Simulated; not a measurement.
All numbers below come from DFT PBE, scalar-relativistic, plane waves, PAW. Settings: cutoff 420 eV, Γ-centred meshes spaced at most about 0.3 Å⁻¹, and about 0.25 Å⁻¹ or finer for metals (2π included), Gaussian smearing. No spin polarisation in the final relaxations.

These are static total energies at zero pressure.

Compare these two cells of SbAsF₂, each relaxed at this level.

1.

```xyz
4
Lattice="3.8687 0.0000 0.0000 -1.9343 3.3504 0.0000 0.0000 0.0000 6.3782" Properties=species:S:1:pos:R:3 pbc="T T T"
Sb    0.0000    0.0000    1.2166
As    0.0000    0.0000    4.8520
F     0.0000    2.2336    4.8745
F     1.9343    1.1168    4.8745
```

2.

```xyz
4
Lattice="2.9013 0.0000 0.0000 0.0000 3.1751 0.0000 0.0000 0.0000 10.2297" Properties=species:S:1:pos:R:3 pbc="T T T"
Sb    1.4507    0.0000    0.0000
As    0.0000    0.0000    5.1149
F     0.0000    1.5875    6.4733
F     0.0000    1.5875    3.7564
```

Question: Which form is favoured at zero pressure, and by what margin per atom?

Answer: Cell 2 is lower, by 134 meV/atom. Cell 1 has space group P6mm (No. 183), 20.7 Å³/atom and no gap on its mesh; cell 2 has space group Pmmm (No. 47), 23.6 Å³/atom and no gap. The shortest distance is 2.23 Å (As–F and F–F) in cell 1 and 2.09 Å (As–F) in cell 2. Cell 2 holds Sb–Sb chains (shortest 2.90 Å); in cell 1 the shortest Sb–Sb distance is 3.87 Å. In cell 1, Sb is surrounded by 1 As at 2.74 Å; As is surrounded by 6 F at 2.23 Å and 1 Sb at 2.74 Å; around F lie 3 F at 2.23 Å and 3 As at 2.23 Å. In cell 2, Sb is surrounded by 2 Sb at 2.90 Å and 2 Sb at 3.18 Å; As is surrounded by 4 F at 2.09 Å; around F lie 2 As at 2.09 Å. Both come from invented guesses.

Weakly bound directions are ill-defined at this level, which has no dispersion term (P6mm, Pmmm), and this can change margins and order among such cells. Spin–orbit coupling, which can matter for Sb, is left out. Cells relaxed within their symmetry can be saddle points.

Of two of the runs behind this (PBE cell relaxation; inputs of 4 atoms), the shorter took 2.2 min of wall time and the longer 5.7 min, on one thread of Arm Neoverse V2. Launch command: `dft run input.yaml --threads 1 --pin off --max-ram 2560MiB --backend cpu --events-out ev --progress --plain --runs-dir out`. The hosts were shared, and the program was a development build.
